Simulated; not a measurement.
PbOTe, PbSTe, PbSeTe: one prototype (Janus 1T monolayer), with O, S, Se on the same site. Each was relaxed with r2SCAN, and the gaps are read on those cells (d direct, i indirect). All cells are spin-unpolarised, without nuclear motion, and some may be hypothetical.

Task: Order them by the r2SCAN gap, smallest first (an overlap counts as negative).
A. PbSTe
B. PbOTe
C. PbSeTe

Result: B (-3.26 eV), A (-1.50 eV), C (-0.81 eV).

Task: And by the lattice length a, shortest first.
A. PbSTe
B. PbSeTe
C. PbOTe

Result: C (3.447 Å), A (3.836 Å), B (4.014 Å).

Spin-orbit coupling is left out.

Overlapping bands make a metal at that level, for which these meshes are coarse; small forces, stresses and energy differences are uncertain.

For some runs the program warns that the potential is rough where the density is thin, which bears on the empty states there.

Run times: 12 timed runs behind this (inputs of 3 atoms) needed 3.7 to 62 s of wall time each (median 25 s), on 4 threads of various AMD EPYC and Arm Neoverse processors. The hosts were shared with other jobs. The program was a development build.
